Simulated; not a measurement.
Theory: DFT PBE, scalar-relativistic, plane waves, PAW. All cells share a 420 eV cutoff and Γ-centred k meshes spaced about 0.3 Å⁻¹ or finer (0.25 for metals, 2π included). No spin polarisation in the final relaxations.

Each of these unrelaxed guesses is relaxed in cell and atoms within its symmetry. A guess keeps its type if space group and coordination stay and the shape of the cell changes little (axis ratios within about 15 %, angles within 6°); the volume may change.

1. BeTeS4

```
Be Te S
1.0
     4.66387    0.00000    0.00000
    -0.43096    4.67924    0.00000
    -2.03000   -1.84136    7.51988
Be Te S
1 1 4
Direct
  0.50000 0.00000 0.50000
  0.00000 0.50000 0.50000
  0.02771 0.89649 0.74358
  0.97229 0.10351 0.25642
  0.35375 0.83616 0.30093
  0.64625 0.16384 0.69907
```

2. TlHg3S2

```
Tl Hg S
1.0
     4.39526    0.00000    0.00000
     0.00000    4.73709    0.00000
     0.00000    0.00000    8.23430
Tl Hg S
1 3 2
Direct
  0.50000 0.50000 0.33591
  0.50000 0.00000 0.83096
  0.50000 0.00000 0.15338
  0.50000 0.50000 0.67902
  0.00000 0.50000 0.99565
  0.00000 0.00000 0.50508
```

3. ZrNb2N3

```
Zr Nb N
1.0
     3.07000    0.00000    0.00000
    -1.53500    2.65870    0.00000
     0.00000    0.00000    8.70000
Zr Nb N
1 2 3
Direct
  0.00000 0.00000 0.00000
  0.00000 0.00000 0.33330
  0.00000 0.00000 0.66670
  0.33333 0.66667 0.16670
  0.33333 0.66667 0.50000
  0.33333 0.66667 0.83330
```

4. ZrNb2N3

```
Zr Nb N
1.0
     3.20000    0.00000    0.00000
    -1.60000    2.77128    0.00000
     0.00000    0.00000    7.85000
Zr Nb N
1 2 3
Direct
  0.00000 0.00000 0.00000
  0.33333 0.66667 0.33330
  0.66667 0.33333 0.66670
  0.66667 0.33333 0.16670
  0.33333 0.66667 0.83330
  0.00000 0.00000 0.50000
```

5. Ti2Te2Mo

```
Ti Te Mo
1.0
    -1.75000    1.75000    9.00000
     1.75000   -1.75000    9.00000
     1.75000    1.75000   -9.00000
Ti Te Mo
2 2 1
Direct
  0.41500 0.41500 0.00000
  0.58500 0.58500 0.00000
  0.83500 0.83500 0.00000
  0.16500 0.16500 0.00000
  0.00000 0.00000 0.00000
```

Question: Which keep their type?

Answer: Guesses 3, 4 and 5 keep their type.

```
guess  kept  start group  end group  V start (Å³/atom)  V end  b/a and c/a, end over start  nearest neighbours start  nearest neighbours end
    1    no          P-1        P-1               27.4   24.1                   1.18, 1.06         Be 2, S 1/2, Te 2         Be 4, S 2, Te 6
    2    no         Pmm2       Pmm2               28.6   28.1                   1.57, 0.91          Hg 3, S 12, Tl 3         Hg 3, S 4, Tl 3
    3   yes        P-6m2      P-6m2               11.8   11.4                   1.00, 1.02           N 6, Nb 6, Zr 6         N 6, Nb 6, Zr 6
    4   yes        P-3m1      P-3m1               11.6   11.2                   1.00, 0.99           N 6, Nb 6, Zr 6         N 6, Nb 6, Zr 6
    5   yes       I4/mmm     I4/mmm               22.0   22.4                   1.00, 1.05         Mo 10, Te 5, Ti 9       Mo 10, Te 5, Ti 9
```

Neighbours count within 15 % of an atom's shortest distance; end groups are read at 0.02 Å (0.05 Å in metals).

No dispersion correction is applied, so the spacing and binding between layers, chains or molecules are poorly described (BeTeS4 P-1). Spin–orbit coupling, which can matter for Hg, Te and Tl, is left out. In TlHg3S2 Pmm2 an odd number of electrons in the primitive cell allows no gap without spin; a larger cell or a magnetic state could open one. With atoms moved at random, Ti2Te2Mo I4/mmm came back. Without a clear test, and held by symmetry: BeTeS4 P-1, TlHg3S2 Pmm2, ZrNb2N3 P-6m2 and ZrNb2N3 P-3m1.

In counts of neighbours, a slash parts the counts of unlike sites.

Run times: 10 of the runs behind this (inputs of 5 to 6 atoms; 1 unconverged or failed) lasted 13 s to 10 min of wall time each (median 97 s), on one thread of various AMD EPYC, Arm Neoverse and Intel Xeon processors. Launch command: `dft run input.yaml --threads 1 --pin off --max-ram 2560MiB --backend cpu --events-out ev --progress --plain --runs-dir out`. The hosts were shared with other jobs. The program was a development build.
